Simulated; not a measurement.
Input and command of a calculation (plane waves; scalar-relativistic PAW potentials unless the input names others):

```yaml
crystal:
  lattice:
    - [5.3401649034, 0.0, 0.0]
    - [-2.6700824517, 4.6247184668, 0.0]
    - [0.0, 0.0, 27.0033842581]
  atoms:
    - { symbol: Cs, position: [0.0, 0.0, 0.0] }
    - { symbol: I, position: [0.6666666667, 0.3333333333, 0.0844650769] }
    - { symbol: Cs, position: [0.3333333333, 0.6666666667, 0.1673446378] }
    - { symbol: I, position: [0.0, 0.0, 0.25] }
    - { symbol: Cs, position: [0.6666666667, 0.3333333333, 0.3326553622] }
    - { symbol: I, position: [0.3333333333, 0.6666666667, 0.4155349231] }
    - { symbol: Cs, position: [0.0, 0.0, 0.5] }
    - { symbol: I, position: [0.3333333333, 0.6666666667, 0.5844650769] }
    - { symbol: Cs, position: [0.6666666667, 0.3333333333, 0.6673446378] }
    - { symbol: I, position: [0.0, 0.0, 0.75] }
    - { symbol: Cs, position: [0.3333333333, 0.6666666667, 0.8326553622] }
    - { symbol: I, position: [0.6666666667, 0.3333333333, 0.9155349231] }
basis:
  ecutwfc: 420
kpoints:
  mp_grid: { grid: [6, 6, 1] }
hamiltonian:
  xc: pbesol
scf:
  max_iter: 100
output:
  forces: true
  eigenvalues: true
  stress: true
```

```bash
dft run input.yaml --threads 1 --pin off --max-ram 2560MiB --backend cpu --events-out ev --progress --plain --runs-dir out
```

Problem. What will the program do with this input?

Solution. The program refuses it, because of no occupation method (scf.occupations: {"method": "gaussian", "width": 0.02} → not typed). With the sound run's settings it is accepted.

Abridged log:
```
Error: YAML parse error: `scf.occupations.method` is required: fixed only where the cell keeps a band gap throughout the run, explicit beside scf.occupations.values (under evaluate: without them), else a smearing such as fermi_dirac (scf.occupations.width is optional; its entry in the input reference gives the default)
```